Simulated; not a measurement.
# Polymorphs of Ta4Ge3

The calculation used DFT PBE, scalar-relativistic, plane waves, PAW. Settings: cutoff 420 eV, Γ-centred meshes spaced at most about 0.3 Å⁻¹, and about 0.25 Å⁻¹ or finer for metals (2π included), Gaussian smearing. No spin polarisation.

Energies over the elements count from the elements' standard structures at the same level, with no fitted energy shifts.

These are static total energies at zero pressure. The comparison covers the computed candidates alone. For metals, differences of a few meV/atom aren't resolved. These runs have no spin–orbit coupling, which can matter for Ta.

Invented guesses were relaxed alike, and ends that match in structure were merged. ΔE counts from the first row. Coordination counts Ge atoms around Ta (those within 1.25 times the shortest such distance or 1.15 times the sum of covalent radii; a slash parts the counts of unlike sites). The ends were matched against large subsets of the Crystallography Open Database and the Materials Project, so a missing match doesn't prove that a structure is unreported.

| # | reached from | type and space group | atoms | Å³/atom | coordination | ΔE (meV/atom) | gap on mesh (eV) | in databases |
| --- | --- | --- | --- | --- | --- | --- | --- | --- |
| 1 | a cell proposed by chemical analogy | I-43d (No. 220) | 14 | 17.3 | Ta 6 | 0 | 0.00 | no match |
| 2 | a cell proposed by chemical analogy | P-6c2 (No. 188) | 14 | 18.0 | Ta 5/6 | 39 | 0.00 | no match |
| 3 | a cell proposed by chemical analogy | I4/mcm (No. 140) | 14 | 18.1 | Ta 6 | 48 | 0.00 | no match |

The lowest: Space group I-43d (No. 220), cubic, a = 7.849 Å. Around Ta lie 6 Ge at 2.69–2.75 Å and 3 Ta at 2.95 Å; Ge has 8 Ta at 2.69–2.75 Å. Its energy over the elements is −0.21 eV/atom. It lies below the elements, which doesn't yet make it stable against other compounds or structures. An observed structure of this formula, if there is one, may be missing.

```xyz
14
Lattice="-3.9244 3.9244 3.9244 3.9244 -3.9244 3.9244 3.9244 3.9244 -3.9244" Properties=species:S:1:pos:R:3 pbc="T T T"
Ta   -1.3364    1.3364    5.2608
Ta   -0.6258    3.2986    0.6258
Ta    1.3364    5.2608   -1.3364
Ta    3.2986    0.6258   -0.6258
Ta    2.5880    2.5880    2.5880
Ta    5.2608   -1.3364    1.3364
Ta    0.6258   -0.6258    3.2986
Ta    0.6258    0.6258    0.6258
Ge    5.8866    0.9811    0.0000
Ge    0.0000    5.8866    0.9811
Ge    0.9811    0.0000    5.8866
Ge    2.9433    0.0000    1.9622
Ge    0.0000    1.9622    2.9433
Ge    1.9622    2.9433    0.0000
```

The second: Space group P-6c2 (No. 188), hexagonal, a = 7.484 Å, c = 5.186 Å. Ta on a site of symmetry m is surrounded by 3 Ge at 2.63–2.71 Å, 2 Ge at 2.92 Å and 8 Ta at 3.03–3.22 Å; around Ta on a site of symmetry 32 lie 2 Ta at 2.59 Å, 6 Ge at 2.80 Å and 6 Ta at 3.15 Å; Ge has 7 Ta at 2.63–2.92 Å and 2 Ge at 2.93 Å. Counting Ge atoms around Ta, the first has Ta 6 and the second has Ta 5/6. Cells relaxed within their symmetry can be saddle points. Some structure types and database cells were kept out of the candidates from the start, so a known form may be missing.
